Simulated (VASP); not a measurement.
A run of VASP 6.6.1 is set up as follows.

File INCAR:

```
SYSTEM = GaP
PREC = Accurate
ENCUT = 520
EDIFF = 1E-6
ISMEAR = 0
SIGMA = 0.02
LREAL = .FALSE.
LASPH = .TRUE.
NELM = 100
ALGO = Fast
ISIF = 2
LWAVE = .FALSE.
LCHARG = .FALSE.
LDIPOL = .TRUE.
IDIPOL = 3
DIPOL = 0.5 0.5 0.500
GGA = PE
IVDW = 12
NBANDS = 16
```

File KPOINTS:

```
Automatic mesh
0
G
  12 12 1
  0 0 0
```

File POSCAR:

```
GaP
1.0
    3.8862588694      0.0000000000      0.0000000000
   -1.9431294347      3.3655989066      0.0000000000
    0.0000000000      0.0000000000     28.0000000000
Ga P
1 1
Direct
    0.3333333333      0.6666666667      0.5081785714
    0.6666666667      0.3333333333      0.4918214286
```

Potentials or basis: VASP PAW PBE potentials, release 64 (Ga_d, P).

Command:

```sh
$ cat potpaw_PBE.64/Ga_d/POTCAR potpaw_PBE.64/P/POTCAR > POTCAR
$ mpirun -np 1 vasp_std > vasp.out
```

Task: Estimate the largest force.

Result: 0.108 eV/Å.

Task: What does it give for the dispersion energy per atom?

Result: -0.129 eV.

Task: Predict the band gap on the k mesh.

Result: 1.83 eV, indirect (least direct gap 2.13 eV).

Forces on the atoms (eV/Å):
```
Ga   0.000  0.000 -0.108
P    0.000  0.000  0.108
```

A hybrid or GW would open this gap; PBE tends to underestimate it.

The PBE+D3(BJ) single point behind this (2 atoms in its input) took 2.2 min of wall time on one MPI rank of AMD EPYC 9R45 (Zen 5). The host was shared with other jobs, which can slow a run.
